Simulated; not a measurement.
What a trial cell of La₃YO₂ relaxes into

Theory: DFT PBE, scalar-relativistic, plane waves, PAW. Cutoff 420 eV, Gaussian smearing, Γ-centred meshes. Cell and atoms relax first on a coarse mesh, the cell is then made exact in the group found at 0.06 to 0.08 Å, and last on a converged mesh; the steps can't lower the symmetry of their start. No spin polarisation.

The guess for La₃YO₂ was made by a generator: species swapped into a database cell of Bi3Pt2Pb (Pm, No. 6), with La on the Bi sites, O on the Pt sites and Y on the Pb sites. The dimensions are guesses.

```xyz
6
Lattice="5.4516 0.0000 0.0000 0.0000 3.9470 0.0000 -0.0595 0.0000 6.5835" Properties=species:S:1:pos:R:3 pbc="T T T"
La    1.5078    1.9735    5.6743
La    1.1447    0.0000    2.3854
La    4.2422    0.0000    4.1947
Y     3.8858    1.9735    0.9200
O     2.6858    1.9735    3.2959
O    -0.0456    0.0000    6.5722
```

Energies over the elements count from the elements' standard structures at the same level (O₂ as a molecule), with no fitted energy shifts.

Question: What does it relax into?

Answer: The symmetry stays Pm (No. 6). The volume per atom shrinks by 3.2 %, from 23.6 to 22.9 Å³. The shortest distance goes from 2.65 Å (La–O) to 2.33 Å (Y–O). The end is written in a standard setting, so origin, axes and order of atoms can differ from the start's. Conventional cell: a = 5.936 Å, b = 3.690 Å, c = 6.269 Å, β = 92.6°. La on its first site is surrounded by 3 O at 2.54–2.66 Å, 10 La at 3.56–3.69 Å, 1 Y at 3.59 Å and 1 Y at 4.07 Å; around La on its second site lie 3 O at 2.53–2.65 Å, 4 Y at 3.54–3.59 Å and 8 La at 3.64–3.87 Å; La on its third site is surrounded by 3 O at 2.54–2.65 Å, 8 La at 3.56–3.87 Å and 4 Y at 3.64 Å; Y is surrounded by 1 O at 2.33 Å, 2 O at 2.49 Å, 9 La at 3.54–3.64 Å, 2 Y at 3.69 Å and 1 La at 4.07 Å; around O on its first site lie 1 Y at 2.33 Å and 5 La at 2.54–2.65 Å; 1 more site not described.

```xyz
6
Lattice="5.9363 0.0000 0.0000 0.0000 3.6903 0.0000 -0.2872 0.0000 6.2622" Properties=species:S:1:pos:R:3 pbc="T T T"
La    1.3216    1.8452    1.2095
La    1.3779    0.0000    4.3507
La    4.3015    0.0000    1.9216
Y     4.3154    1.8452    5.0576
O     2.8944    1.8452    3.2073
O     5.5610    0.0000    6.1711
```

Question: Give its energy and gap.

Answer:

| Property | Result |
| --- | --- |
| Energy over the elements | −1.77 eV/atom |
| Gap on the 6×8×6 mesh of the 6-atom cell | 0 eV (a metal) |

The last run used Gaussian smearing of 0.10 eV. Symmetry constrained the relaxation, so the result can be a saddle point. Another cell of the same search, in R-3m, lies 49 meV/atom lower, so this cell isn't the stable form at this level.

Timing: 3 of the runs behind this (PBE cell relaxation; inputs of 6 atoms) took 18 s to 2.5 min of wall time each, on one thread of AMD EPYC 9R45 (Zen 5). Launch command: `dft run input.yaml --threads 1 --pin off --max-ram 2560MiB --backend cpu --events-out ev --progress --plain --runs-dir out`. The hosts were shared, so the times are rough. The program was a development build.
